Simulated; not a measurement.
All numbers below come from DFT PBE, scalar-relativistic, plane waves, PAW. Settings: cutoff 420 eV, Γ-centred meshes spaced at most about 0.3 Å⁻¹ (2π included), Gaussian smearing. No spin polarisation.

These are static total energies at zero pressure.

Two relaxed structures of Be₂Zn₃O₅:

A. Space group R-3m (No. 166), trigonal, a = 2.854 Å, c = 36.174 Å. Be is surrounded by 6 O at 1.93 Å; Zn on a site of symmetry 3m has 6 O at 2.11–2.13 Å; Zn on a site of symmetry -3m has 6 O at 2.13 Å; O on a site of symmetry -3m is surrounded by 6 Zn at 2.11 Å; O on a site of symmetry 3m has 3 Be at 1.93 Å and 3 Zn at 2.13 Å; 1 more site not described.

B. Space group I-4m2 (No. 119), tetragonal, a = 2.978 Å, c = 22.373 Å. Be has 4 O at 1.72 Å; Zn on a site of symmetry 2mm has 4 O at 1.97 Å; Zn on a site of symmetry -4m2 is surrounded by 4 O at 1.98 Å; around O on a site of symmetry -4m2 lie 4 Zn at 1.97 Å; O on a site of symmetry 2mm is surrounded by 2 Be at 1.72 Å and 2 Zn at 1.97 Å; 1 more site not described.

Problem. Which would you expect to be lower, and how large is the difference?

Solution. B is lower, by 0.32 eV/atom. A has Be and Zn ordered on rock salt sites, space group R-3m (No. 166), 8.5 Å³/atom and a gap of 2.21 eV on its mesh; B has Be and Zn ordered on zinc blende sites, space group I-4m2 (No. 119), 9.9 Å³/atom and a gap of 1.78 eV. Counting O atoms around Be and Zn (those within 1.25 times the shortest such distance or 1.15 times the sum of covalent radii, 1.27 where that leaves under three; the shortest distance is added where it exceeds 1.18 times the sum of covalent radii), A has Be 6 from 1.9 Å, Zn 6 and B has Be 4, Zn 4. The lower one is the more open, so pressure narrows the difference. Origin: A, invented; B, invented, then shaken at random and relaxed again. Shaken at random and relaxed again, A falls into B, 0.32 eV/atom lower, so it is a saddle point or a shallow minimum.

Kohn–Sham gaps at this level usually fall short of measured ones. Cells without such a test can be saddle points.
